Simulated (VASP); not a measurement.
Runs of VASP 6.6.1 on CrF2. It takes space group P-3m1 (No. 164, trigonal). Conventional cell: a = 3.036 Å, b = 3.036 Å, c = 4.898 Å, α = 90.00°, β = 90.00°, γ = 120.00°. Cr (site symmetry -3m) has 6 F at 2.14 Å as nearest neighbours. F (site symmetry 3m) is surrounded by 3 Cr at 2.14 Å. Measurements of this composition are mostly on another form, of space group No. 14.

| level | cell | target pressure | other keys | gap on the mesh (eV) | pressure (GPa) | moment (μB) | relaxed volume (Å³/atom) | largest force (eV/Å) |
| --- | --- | --- | --- | --- | --- | --- | --- | --- |
| revPBE | relaxed to 5 GPa | 5 GPa | AMIX = 0.2; BMIX = 0.0001; AMIX_MAG = 0.8; BMIX_MAG = 0.0001; … | none | 5.1 | 4.00 | - | 0.02 |
| revPBE+D3(BJ) | relaxed | - | - | none | 0.0 | 4.00 | (a) | - |
| revPBE+D2 | relaxed | - | - | none | 0.0 | 4.00 | 12.49 | 0.01 |
| revPBE | relaxed | - | - | none | 0.0 | 4.00 | 17.02 | - |
| revPBE+dDsC | relaxed | - | - | none | 0.0 | 4.00 | (b) | 0.01 |
| revPBE+D3 | relaxed | - | - | none | 0.0 | 4.00 | 12.55 | - |

Alike in all rows: task relaxation of cell and atoms; potentials or basis VASP PAW PBE potentials, release 64 (Cr_pv, F); spin collinear, ferromagnetic start; k mesh 7 × 7 × 5; cutoff (eV) 600; smearing fermi-dirac 0.05 eV.

**Question.** Estimate the missing entries.

**Answer.** (a) 12.74; (b) 13.47.

Caveats: the PAW data sets were made with another functional, which shifts forces and pressure a little; a cell with one magnetic atom can't hold antiferromagnetic order, which such compounds often take; semilocal functionals often make such compounds metallic where correlation or magnetic order opens a gap, which also shifts bond lengths; pairwise dispersion overbinds metals, which lowers pressure and volume (some runs); the cell is relaxed towards a set pressure, so the enthalpy falls and the energy may rise (some runs); atom-pairwise D2, TS and ULG terms overbind metals (some runs); the volume moved by over 15 % at a fixed basis, so the end points are rough (some runs).

A gap of «none» marks a metal or a gap under the smearing width.

Time and hardware: 6 timed runs behind this (inputs of 3 atoms) took 3 to 6.9 min of wall time each (median 4.3 min), on one MPI rank of Intel Xeon 6975P-C (Granite Rapids). Among them: revPBE+D3(BJ) cell relaxation, 3.4 min; revPBE+D3 cell relaxation, 4.7 min; revPBE cell relaxation (2 runs), 3.9 to 6.4 min each; revPBE+D2 cell relaxation, 6.9 min. Launch command: `mpirun -np 1 vasp_std > vasp.out`. The times give a sense of scale, and aren't a controlled comparison. The hosts were shared, so the times are rough.
